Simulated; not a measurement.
# Step by step: Cs$_{3}$Bi, relaxation of cell and atoms

All numbers below come from DFT, PBE, PAW with the program's default frozen-core files, scalar-relativistic.

Command: `dft run input.yaml --threads 1 --pin off --max-ram 3072MiB --backend cpu --events-out ev --progress --plain --runs-dir out` The run took about 63 s on 1 thread of a shared machine.

```yaml
crystal:
  lattice:
    - [0.0, 4.0563269165, 4.0563269165]
    - [4.0563269165, 0.0, 4.0563269165]
    - [4.0563269165, 4.0563269165, 0.0]
  atoms:
    - { symbol: Bi, position: [0.0, 0.0, 0.0] }
    - { symbol: Cs, position: [0.5, 0.5, 0.5] }
    - { symbol: Cs, position: [0.25, 0.25, 0.25] }
    - { symbol: Cs, position: [0.75, 0.75, 0.75] }
kpoints:
  mp_grid: { grid: [7, 7, 7] }
scf:
  occupations: { method: fermi_dirac, width: 0.08 }
hamiltonian:
  xc: pbe
  pseudopotentials: { kind: paw }
output:
  forces: true
  stress: true
  write_density: true
  write_potential: true
  elf: true
  volumetric_format: npy
relax:
  f_tol: 0.005
  max_steps: 80
  cell: {}
```

No spin–orbit coupling, which matters for the heavy atoms here.

The cell is built from the D03 type as a first guess.

The cutoff is 420 eV; energies and pressures of the walk include the program's estimate of the Pulay term.

Each frame lists the cell vectors (Å), then Cartesian positions (Å); symmetry keeps all forces zero. Free energies count from the first step, -29408.1717 eV.

The walk took 9 evaluations in all; steps that aren't listed are left out.

Step 1: E = 0.0 meV, P = 12.25 GPa

```
cell 0.0000 4.0563 4.0563 4.0563 0.0000 4.0563 4.0563 4.0563 0.0000
Bi    0.0000    0.0000    0.0000
Cs    4.0563    4.0563    4.0563
Cs    2.0282    2.0282    2.0282
Cs    6.0845    6.0845    6.0845
```

Step 2: E = -1127.7 meV, P = 6.08 GPa

```
cell 0.0000 4.2541 4.2541 4.2541 0.0000 4.2541 4.2541 4.2541 0.0000
Bi    0.0000    0.0000    0.0000
Cs    4.2541    4.2541    4.2541
Cs    2.1270    2.1270    2.1270
Cs    6.3811    6.3811    6.3811
```

Step 3: E = -1704.0 meV, P = 2.54 GPa

```
cell 0.0000 4.4511 4.4511 4.4511 0.0000 4.4511 4.4511 4.4511 0.0000
Bi    0.0000    0.0000    0.0000
Cs    4.4511    4.4511    4.4511
Cs    2.2255    2.2255    2.2255
Cs    6.6766    6.6766    6.6766
```

Step 4: E = -1895.9 meV, P = 0.61 GPa

```
cell 0.0000 4.6169 4.6169 4.6169 0.0000 4.6169 4.6169 4.6169 0.0000
Bi    0.0000    0.0000    0.0000
Cs    4.6169    4.6169    4.6169
Cs    2.3084    2.3084    2.3084
Cs    6.9253    6.9253    6.9253
```

Step 5: E = -1910.9 meV, P = -0.05 GPa

```
cell 0.0000 4.6856 4.6856 4.6856 0.0000 4.6856 4.6856 4.6856 0.0000
Bi    0.0000    0.0000    0.0000
Cs    4.6856    4.6856    4.6856
Cs    2.3428    2.3428    2.3428
Cs    7.0284    7.0284    7.0284
```

Step 6: E = -1961.9 meV, P = 0.42 GPa (the cell of the step before, solved again on a basis chosen afresh, hence the jump)

Step 7: E = -1972.1 meV, P = 0.14 GPa

```
cell 0.0000 4.7310 4.7310 4.7310 0.0000 4.7310 4.7310 4.7310 0.0000
Bi    0.0000    0.0000    0.0000
Cs    4.7310    4.7310    4.7310
Cs    2.3655    2.3655    2.3655
Cs    7.0964    7.0964    7.0964
```

Task: How does the relaxation end?

Result: It converges, with a = 9.507 Å, b = 9.507 Å, c = 9.507 Å, α = 90.00°, β = 90.00°, γ = 90.00° (conventional cell, space group Fm-3m). The last solve (on a basis chosen afresh for the final cell, so its energy is not quite comparable) gives E = -1973.7 meV, P = 0.02 GPa:
```
cell 0.0000 4.7535 4.7535 4.7535 0.0000 4.7535 4.7535 4.7535 0.0000
Bi    0.0000    0.0000    0.0000
Cs    4.7535    4.7535    4.7535
Cs    2.3768    2.3768    2.3768
Cs    7.1303    7.1303    7.1303
```
